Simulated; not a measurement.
BeF2 in the fluorite structure, relaxed with r2SCAN. The symmetry is Fm-3m (No. 225, cubic); a = 4.522 Å in the conventional setting, 7.71 Å³ an atom. Be has 8 F at 1.96 Å; F has 4 Be at 1.96 Å.

The axes x, y and z are those of this cell:
```xyz
3
Lattice="0.0000 2.2610 2.2610 2.2610 0.0000 2.2610 2.2610 2.2610 0.0000" Properties=species:S:1:pos:R:3 pbc="T T T"
Be    0.0000    0.0000    0.0000
F     1.1305    1.1305    1.1305
F     3.3915    3.3915    3.3915
```

Unstrained: The PBE gap is indirect, 6.410 eV (X to Γ), below the direct gap of 7.618 eV at Γ. r2SCAN gives an indirect gap of 7.339 eV, from X to Γ; the least direct gap is 8.574 eV at Γ. The HSE06 gap is indirect, 8.566 eV (X to Γ), below the direct gap of 9.837 eV at Γ. Meshes: PBE 10×10×10, r2SCAN 10×10×10, HSE06 6×6×6. Strains are changes of length per length. After each strain the atoms were relaxed again with r2SCAN within the symmetry that the strain leaves, so tilts or polar shifts that break it weren't tested; points keep the names that they have in the unstrained zone. The cell comes from a prototype generator: it can be a known phase or a hypothetical one. Spin polarisation is off.

Task: One strain changed the r2SCAN stress by xx -15.43, yy -15.43, zz +0.02 GPa (compression positive) and the gap by -0.859 eV (PBE), -0.874 eV (r2SCAN), -0.897 eV (HSE06). Which kind of strain was it, and roughly how large?

Result: Epitaxial +3.71 % in the xy plane, free normal strain +0.32 %. The pattern of the stress gives the kind; the size needs the stiffness, so it is an estimate.

Task: One strain changed the r2SCAN stress by xx -14.15, yy -14.15, zz -14.15 GPa (compression positive) and the gap by -0.887 eV (PBE), -0.903 eV (r2SCAN), -0.955 eV (HSE06). Which kind of strain was it, and roughly how large?

Result: Isotropic +3.73 % on every length. The pattern of the stress gives the kind; the size needs the stiffness, so it is an estimate.

Task: One strain changed the r2SCAN stress by xx +17.70, yy -0.54, zz -0.54 GPa (compression positive) and the gap by +0.026 eV (PBE), +0.026 eV (r2SCAN), +0.054 eV (HSE06). Which kind of strain was it, and roughly how large?

Result: Uniaxial -3.03 % along x, other directions held. The pattern of the stress gives the kind; the size needs the stiffness, so it is an estimate.

The meshes of the hybrids are coarse, so their gaps aren't converged to the digits shown.

Wall time of the runs with 3 atoms in the input: PBE single point (4 runs), 0.47 to 1.1 s each; r2SCAN single point (4 runs), 0.83 to 2.2 s each; HSE06 single point (4 runs), 8.4 to 18 s each. They ran on 4 threads of Arm Neoverse N1 or Arm Neoverse V1. Launch command of the longest: `dft run input.yaml --threads 4 --pin off --max-ram 3686MiB --backend cpu --events-out ev --progress --plain --runs-dir out`. The times give a sense of scale, and aren't a controlled comparison. The hosts were shared with other jobs. The program was a development build.
